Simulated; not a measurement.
**Structures of BaP₃: which is lowest?**

Plane-wave DFT with scalar-relativistic PAW potentials, cutoff 420 eV, Γ-centred meshes chosen by cell and gap, Gaussian smearing with energies taken to zero width. Every cell was relaxed (cell and atoms) in a run of its own, within the symmetry of its start. Functional: PBE.

Relaxed structures (starts from databases or built by putting these elements on another compound's sites):
A. P6_322, 8 atoms in the computed cell, a = 5.507 Å, c = 9.820 Å; sites (symmetry × multiplicity) Ba 3.2 × 2, P .2. × 6; start: built
B. Pm-3m, 4 atoms in the computed cell, a = 4.431 Å; sites (symmetry × multiplicity) Ba m-3m × 1, P 4/mm.m × 3; start: built
C. R-3c, 8 atoms in the computed cell, a = 7.522 Å, c = 12.422 Å; sites (symmetry × multiplicity) Ba -3. × 6, P .2 × 18; start: built

Problem. Rank them by energy. Could pressure change the order?

Solution.
```tsv
structure	group	E − E(lowest) (meV/atom)	V (Å³/atom)	gap on mesh (eV)
C	R-3c	0.0	25.36	0.00
A	P6_322	162	32.24	0.00
B	Pm-3m	599	21.74	0.00
```

C is lowest, 162 meV/atom under A. B is denser by 3.62 Å³/atom, so pressure favours it: ΔE/ΔV, with ΔE in eV and 1 eV/Å³ = 160.2 GPa, gives about 27 GPa for equal enthalpy if both cells were rigid; at such pressures compression changes ΔV much, so this is a scale only. Other structures may lie lower than all of these, and vibrations aren't counted.

Spin-orbit coupling is left out, which matters for the bands of heavy elements.

Run times: 3 timed runs behind this (PBE cell relaxation; inputs of 4 to 8 atoms) needed 24 s to 3.3 min of wall time each, on one thread of Arm Neoverse V1. Launch command: `dft run input.yaml --threads 1 --pin off --max-ram 2560MiB --backend cpu --events-out ev --progress --plain --runs-dir out`. The hosts were shared, and the program was a development build.
